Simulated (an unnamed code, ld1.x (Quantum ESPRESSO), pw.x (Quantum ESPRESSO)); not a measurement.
Pd (Z = 46): does the TM potential hold in the solid?

palladium, norm-conserving Troullier–Martins (Kleinman–Bylander form), made with ld1.x (Quantum ESPRESSO) 7.5 (PBEsol, scalar-relativistic). Core [Kr], reference 4d8 5s0 5p0 (charge +2). Waves: 5s (bound, empty): rc 2.00 bohr; 4d (bound): rc 1.20 bohr; 5p (bound, empty): rc 2.55 bohr. Local part: the p channel. Core correction: none.

Crystal test: bcc Pd in pw.x 7.5, no spin, 15³ k-points, Fermi–Dirac smearing 0.01 Ry, cutoffs 110/440 Ry. The reference is all-electron LAPW (unnamed code) with the same functional, mesh and smearing; V0 and B0 come from Birch–Murnaghan fits to the pressures at five volumes. Errors are pseudo minus all-electron; Δ is the rms difference of the E(V) curves that follow from these fits, minima aligned, over ±6 % about the mean V0. Mesh and smearing are coarse, so the numbers serve the comparison and aren't converged zero-temperature values; the lattice is a test structure that the element need not adopt.

| V (Å³/atom) | P all-electron (GPa) | P pseudo (GPa) |
| --- | --- | --- |
| 13.972 | 11.37 | 26.18 |
| 14.339 | 5.15 | 17.91 |
| 14.707 | -0.15 | 10.87 |
| 15.075 | -4.67 | 4.84 |
| 15.442 | -8.50 | -0.31 |

All-electron: a0 = 3.086 Å (V0 = 14.70 Å³/atom), B0 = 196.2 GPa.

Pseudopotential: mean pressure error (GPa): +11.26; a0 (Å): 3.136; a0 error (%): +1.61; B0 error (%): +2.6; Δ (meV/atom): 32.1. This is a poor potential for the solid.

Problem. At the middle volume, how do free energy and pressure move when the wave cutoff is lowered (ecutrho kept at four times it)?

Solution.

| cutoff (Ry) | shift of F (meV/atom) | shift of P (GPa) |
| --- | --- | --- |
| 50 | +2398.6 | -113.83 |
| 66 | +265.8 | -18.55 |
| 88 | +6.1 | -0.84 |

Input at the middle volume:

```
&control
  calculation='scf', prefix='x', pseudo_dir='./', outdir='./tmp', tstress=.true., disk_io='low'
/
&system
  ibrav=0, nat=1, ntyp=1, ecutwfc=110, ecutrho=440, nbnd=12,
  occupations='smearing', smearing='fd', degauss=0.01
/
&electrons
  conv_thr=1e-09, mixing_beta=0.4, electron_maxstep=70
/
ATOMIC_SPECIES
Pd 1.0 Pd.UPF
CELL_PARAMETERS angstrom
  -1.54343390 1.54343390 1.54343390
  1.54343390 -1.54343390 1.54343390
  1.54343390 1.54343390 -1.54343390
ATOMIC_POSITIONS crystal
Pd 0.0000 0.0000 0.0000
K_POINTS automatic
15 15 15 0 0 0
```

```bash
pw.x < Pd.scf.in > Pd.scf.out
```

Lines of the output:

```
Message from routine setup:
     using ibrav=0 with symmetry is DISCOURAGED, use correct ibrav instead
     lattice parameter (alat)  =       5.0518  a.u.
     unit-cell volume          =      99.2478 (a.u.)^3
     number of electrons       =        10.00
     number of Kohn-Sham states=           12
     kinetic-energy cutoff     =     110.0000  Ry
     charge density cutoff     =     440.0000  Ry
     scf convergence threshold =      1.0E-09
     Exchange-correlation= PBESOL
     number of k points=   120  Fermi-Dirac smearing, width (Ry)=  0.0100
     iteration #  1     ecut=   110.00 Ry     beta= 0.40
     total energy              =     -57.73308226 Ry
     estimated scf accuracy    <       3.49256731 Ry
     iteration #  2     ecut=   110.00 Ry     beta= 0.40
     total energy              =     -58.14811648 Ry
     estimated scf accuracy    <       0.06661254 Ry
     iteration #  3     ecut=   110.00 Ry     beta= 0.40
     total energy              =     -58.16338903 Ry
     estimated scf accuracy    <       0.00119868 Ry
     iteration #  4     ecut=   110.00 Ry     beta= 0.40
     total energy              =     -58.16265877 Ry
     estimated scf accuracy    <       0.00628215 Ry
     iteration #  5     ecut=   110.00 Ry     beta= 0.40
     total energy              =     -58.16382946 Ry
     estimated scf accuracy    <       0.00000130 Ry
     iteration #  6     ecut=   110.00 Ry     beta= 0.40
     total energy              =     -58.16382174 Ry
     estimated scf accuracy    <       0.00001950 Ry
     iteration #  7     ecut=   110.00 Ry     beta= 0.40
     the Fermi energy is    14.5215 ev
!    total energy              =     -58.16382539 Ry
     estimated scf accuracy    <          8.7E-10 Ry
     smearing contrib. (-TS)   =      -0.00498338 Ry
     The total energy is F=E-TS. E is the sum of the following terms:
     one-electron contribution =       6.55828132 Ry
     hartree contribution      =       7.51352180 Ry
     xc contribution           =      -9.84380088 Ry
     ewald contribution        =     -62.38684425 Ry
     convergence has been achieved in   7 iterations
          total   stress  (Ry/bohr**3)                   (kbar)     P=      108.65
```

The run at the middle volume (120 k-points, 7 iterations) took about 31 s on one core of a shared host (Neoverse-V1, 32 threads, 247 GiB, load 9).
